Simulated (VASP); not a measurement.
TlCl: single point with PBEsol

The system is TlCl.

```
Tl Cl
1.0
     4.40623    0.00000    0.00000
    -2.20312    3.81591    0.00000
     0.00000    0.00000    7.88274
Tl Cl
2 2
Cartesian
  0.0000 0.0000 0.0000
  0.0000 0.0000 3.9414
  0.0000 2.5439 1.9707
  2.2031 1.2720 5.9121
```

The cell was built by a generator and needn't be a form met in nature.

```
Program                : VASP 6.6.1
Task                   : single point
Functional             : PBEsol
Potentials or basis    : VASP PAW PBE potentials, release 64 (Tl_d, Cl)
Cutoff                 : 520 eV
k mesh                 : 6 × 6 × 2
Occupations            : gaussian, width 0.01 eV
Spin                   : no spin polarisation
Dipole correction      : no
Further INCAR settings : ALGO = Normal; EDIFF = 1e-07; NBANDS = 28
```

* Pressure: -1.1 GPa
* Band gap on the k mesh: 1.98 eV, direct

Stress tensor (GPa, compression positive):
```
-0.96  0.00  0.00
 0.00 -0.96  0.00
 0.00  0.00 -1.24
```

Levels at points of the mesh, in eV from the valence-band top:
```csv
k point,band 16,band 17,band 18,band 19,band 20,band 21,band 22,band 23,band 24,band 25
"(0.00, 0.00, 0.00)",-1.93,-1.93,-1.75,-1.75,0.00,1.98,5.37,5.37,6.08,6.08
"(0.50, 0.00, 0.00)",-2.87,-2.36,-1.82,-1.52,-0.66,2.14,3.96,4.30,4.57,6.02
"(0.00, 0.00, 0.50)",-1.84,-1.84,-1.84,-1.24,-1.24,4.01,4.01,5.63,5.63,5.63
"(0.50, 0.00, 0.50)",-2.36,-2.10,-2.10,-1.54,-1.54,3.43,3.43,4.63,4.63,5.27
```

Run time: 52 s on 1 thread of Intel(R) Xeon(R) Platinum 8488C (Sapphire Rapids) (shared host), peak memory 0.27 GiB.

Caveat: the PAW data sets were made with another functional, which shifts forces and pressure a little; spin-orbit coupling is left out, which as a rule narrows the gap of such compounds by several tenths of an eV. A k mesh can miss the band edges.
